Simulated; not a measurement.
**Formation energy of SrN$_{2}$**

```
Sr N
1.0
    -1.92167    1.92167    3.14629
     1.92167   -1.92167    3.14629
     1.92167    1.92167   -3.14629
Sr N
1 2
Direct
  0.00000 0.00000 0.00000
  0.40069 0.40069 0.00000
  0.59931 0.59931 0.00000
```

The cell comes from a relaxation on PAW files under the same functional, begun from a database entry that needn't be the ground state.

All numbers are PBE results (scalar-relativistic) from the program, with a Γ-centred 9×9×9 k mesh, Fermi–Dirac smearing of 0.02 eV, no spin polarisation. Methods: LAPW: all electrons, basis error target 0.5 meV/atom; PAW: frozen-core files, cutoff 420 eV; crystal datasets: all electrons, by PAW datasets that the program makes for each cell.

The elements are taken as N N2 gas, Sr fcc, each relaxed on PAW files under the same functional and computed by the same method as the compound; zero-point and thermal terms are left out.

Question: Give the formation energy by each method, with the residual pressure at this cell and the LAPW gap.

Answer: 

```
          method  ΔE(formation) (eV/atom)  P at this cell (GPa)  gap (eV)
            LAPW                   -0.470                 -0.01      0.00
             PAW                   -0.474                  0.00         –
crystal datasets                   -0.470                 -0.01         –
```

Question: Give the LAPW value for one formula unit in kJ/mol.

Answer: -0.470 eV/atom × 3 atoms × 96.485 kJ/(mol·eV) = -136.0 kJ/mol, at zero temperature and without zero-point motion.

Question: How does the cell move when LAPW relaxes it further?

Answer: The volume goes from 15.492 to 15.497 Å³/atom (+0.03 %).

Time and hardware: 4 timed runs behind this (inputs of 3 atoms) needed 4.9 s to 4.5 min of wall time each, on one thread of Arm Neoverse V1. Launch command: `dft run input.yaml --threads 1 --pin off --max-ram 3072MiB --backend cpu --events-out ev --progress --plain --runs-dir out`. The hosts were shared with other jobs. The program was a development build.
